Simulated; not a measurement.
The calculation used DFT PBE, scalar-relativistic, plane waves, PAW. Several structures of Sn2GeO2 were relaxed, and the powder pattern of one of them was computed from 10° to 70° in 2θ (λ = 1.5406 Å; lines under 1 % are left out).

Cu Kα1 powder pattern (kinematic, no thermal factors).
| 2θ (°) | relative intensity |
| --- | --- |
| 13.92 | 23 |
| 23.13 | 13 |
| 27.09 | 100 |
| 28.05 | 20 |
| 32.94 | 73 |
| 35.91 | 5 |
| 36.66 | 78 |
| 42.63 | 5 |
| 43.79 | 35 |
| 47.27 | 40 |
| 49.05 | 17 |
| 49.52 | 3 |
| 53.26 | 3 |
| 54.90 | 18 |
| 55.33 | 27 |
| 55.87 | 12 |
| 61.26 | 34 |
| 63.27 | 15 |
| 65.53 | 6 |
| 68.32 | 1 |
| 69.07 | 12 |

**Question.** Which structure gives it?
A.

Space group P4mm (No. 99). a = 3.843 Å, b = 3.843 Å, c = 6.357 Å, α = 90.00°, β = 90.00°, γ = 90.00°
```
atom  site  symmetry       x       y       z
  Sn    1b       4mm  0.5000  0.5000  0.8026
  Sn    1a       4mm  0.0000  0.0000  0.4212
  Ge    1b       4mm  0.5000  0.5000  0.2303
   O    2c      2mm. 0.5000  0.0000  0.6546
```

B.

Space group I4/mmm (No. 139). a = 3.693 Å, b = 3.693 Å, c = 12.879 Å, α = 90.00°, β = 90.00°, γ = 90.00°
```csv
atom,site,symmetry,x,y,z
Sn,4e,4mm,0.5000,0.5000,0.1543
Ge,2a,4/mmm,0.0000,0.0000,0.0000
O,4d,-4m2,0.5000,0.0000,0.2500
```

C.

Space group P-3m1 (No. 164). a = 3.085 Å, b = 3.085 Å, c = 11.640 Å, α = 90.00°, β = 90.00°, γ = 120.00°
| atom | site | symmetry | x | y | z |
| --- | --- | --- | --- | --- | --- |
| Sn | 2d | 3m. | 0.6667 | 0.3333 | 0.3772 |
| Ge | 1a | -3m. | 0.0000 | 0.0000 | 0.0000 |
| O | 2d | 3m. | 0.6667 | 0.3333 | 0.9198 |

**Answer.** A. Its strongest line, at 2θ = 27.09°, has d = λ/(2 sin θ) = 3.289 Å and is the (1 0 1) reflection of the conventional P4mm cell with a = 3.843 Å, c = 6.357 Å. The others have their strongest lines at 31.9° (B); 37.0° (C).

The cells needn't be stable.
